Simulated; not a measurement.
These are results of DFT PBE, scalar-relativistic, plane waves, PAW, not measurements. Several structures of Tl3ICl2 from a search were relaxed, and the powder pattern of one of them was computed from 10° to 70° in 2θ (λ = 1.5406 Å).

Cu Kα1 powder pattern (kinematic, no thermal factors).
```
2θ (°)  relative intensity
 21.58                   2
 22.86                   9
 22.90                  38
 26.49                 100
 30.64                   3
 31.64                   6
 37.78                  32
 37.84                  39
 38.57                   2
 44.62                   6
 44.66                  11
 44.69                   7
 46.69                   5
 46.78                  22
 49.45                   5
 50.12                   2
 51.99                   4
 54.54                  11
 55.13                   4
 59.84                   3
 59.90                   2
 59.95                   6
 61.60                  12
 61.67                  19
 64.47                   2
 66.07                   2
 68.19                   6
 68.30                  12
 68.33                   7
 68.76                   2
```

**Question.** Which structure gives it?
A. Space group P-3m1 (No. 164), trigonal, a = 4.752 Å, c = 11.663 Å. Tl on a site of symmetry 3m is surrounded by 3 Cl at 3.28 Å and 3 I at 3.53 Å; I is surrounded by 6 Tl at 3.53 Å; Cl is surrounded by 6 Tl at 3.28–3.29 Å; 1 more site not described.
B. Space group P4/mmm (No. 123), tetragonal, a = 4.039 Å, c = 12.060 Å. Tl on a site of symmetry 4mm is surrounded by 4 Cl at 3.42 Å, 4 I at 3.63 Å, 1 Tl at 3.79 Å, 4 Tl at 4.04 Å and 1 Tl at 4.47 Å; around I lie 8 Tl at 3.63 Å, 4 I at 4.04 Å and 2 Cl at 4.12 Å; Cl has 8 Tl at 3.42–3.44 Å, 5 Cl at 3.82–4.04 Å and 1 I at 4.12 Å; 1 more site not described.
C. Space group P3m1 (No. 156), trigonal, a = 4.612 Å, c = 12.354 Å. Around Tl on its first site lie 3 Cl at 3.27 Å, 3 I at 3.53 Å and 1 Tl at 3.85 Å; I is surrounded by 6 Tl at 3.52–3.53 Å; Cl on its first site is surrounded by 6 Tl at 3.27–3.31 Å; 3 more sites not described.

**Answer.** A. Its strongest line, at 2θ = 26.49°, has d = λ/(2 sin θ) = 3.362 Å and is the (1 0 2) reflection of the conventional P-3m1 cell with a = 4.752 Å, c = 11.663 Å. The others have their strongest lines at 31.2° (P3m1); 31.4° (P4/mmm). In energy it is the lowest of those shown.

These are computed cells and needn't be stable.

Run times: 3 of the runs behind this (PBE cell relaxation; inputs of 6 atoms) took 63 s to 3 min of wall time each, on one thread of Intel Xeon at 2.5 GHz (Skylake/Cascade Lake). Launch command: `dft run input.yaml --threads 1 --pin off --max-ram 2560MiB --backend cpu --events-out ev --progress --plain --runs-dir out`. The hosts were shared, so the times are rough. The program was a development build.
